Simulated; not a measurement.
Wanted: the native input for a run.

```yaml
Task: single point
Functional: LDA
Potentials_or_basis: built-in PAW
Cutoff: "420 eV (not typed: the program's choice for these potentials)"
k_mesh: 7 × 7 × 5
Occupations: gaussian, width 0.05 eV
Spin: collinear spin, program default start
Hubbard_terms: Cu d U = 3 eV
Hubbard_projectors: ortho-atomic (the default)
Double_counting: fll (the default)
```

CuF2:

```
CELL_PARAMETERS angstrom
2.59395 -1.59014 0.00000
2.59395 1.59014 0.00000
-0.00255 0.00000 3.65801
ATOMIC_POSITIONS crystal
Cu 0.00000 0.00000 0.00000
F 0.68790 0.68790 0.28890
F 0.31210 0.31210 0.71110
```

The cell comes from a database or a generator and needn't be the stable form of this composition.

The input as run:

input.yaml

```yaml
crystal:
  lattice:
    - [2.59394584, -1.5901404, 0.0]
    - [2.59394584, 1.5901404, 0.0]
    - [-0.00255377, 0.0, 3.65800758]
  atoms:
    - { symbol: Cu, position: [0.0, 0.0, 0.0] }
    - { symbol: F, position: [0.6879, 0.6879, 0.2889] }
    - { symbol: F, position: [0.3121, 0.3121, 0.7111] }
hamiltonian:
  xc: lda
  pseudopotentials: { kind: paw }
  hubbard: { sites: [{ species: Cu, l: d, u_eff: 3.0 }] }
magnetization:
  spin_polarized: true
kpoints:
  mp_grid: { grid: [7, 7, 5] }
scf:
  occupations: { method: gaussian, width: 0.05 }
output:
  forces: true
  stress: true
  eigenvalues: true
```

Potentials or basis: built-in PAW.

Command:

```console
$ dft run input.yaml --threads 2 --pin off --max-ram 5632MiB --backend cpu --events-out ev --progress --plain --runs-dir out
```

Results of the run:

- Pressure: -4.6 GPa
- Largest force: 1.851 eV/Å
- Band gap on the k mesh: 0.39 eV, indirect (least direct gap 0.84 eV)
- Net moment: 1.00 μB per cell
- Absolute moment: 1.03 μB per cell
- Site moments: Cu +0.70; F +0.14 μB

Caveat: the magnetic or orbital state may not be the lowest; odd divisions of the mesh miss points on the zone boundary, where band edges often lie, so the gap on the mesh can be too wide; the pressure holds a Pulay correction of +1.2 GPa for the finite cutoff; a cell with one magnetic atom can't hold antiferromagnetic order, which such compounds often take; the PAW data sets come from PBE, with cores solved anew for the run's functional, which leaves a small shift of forces and pressure; forces of over 1 eV/Å show positions far from the minimum, so gaps and moduli don't describe the material at rest.

Run time: 4.4 s on 2 threads of AMD EPYC 7R43 64-Core Processor (Zen 3) (shared host), peak memory 0.43 GiB.
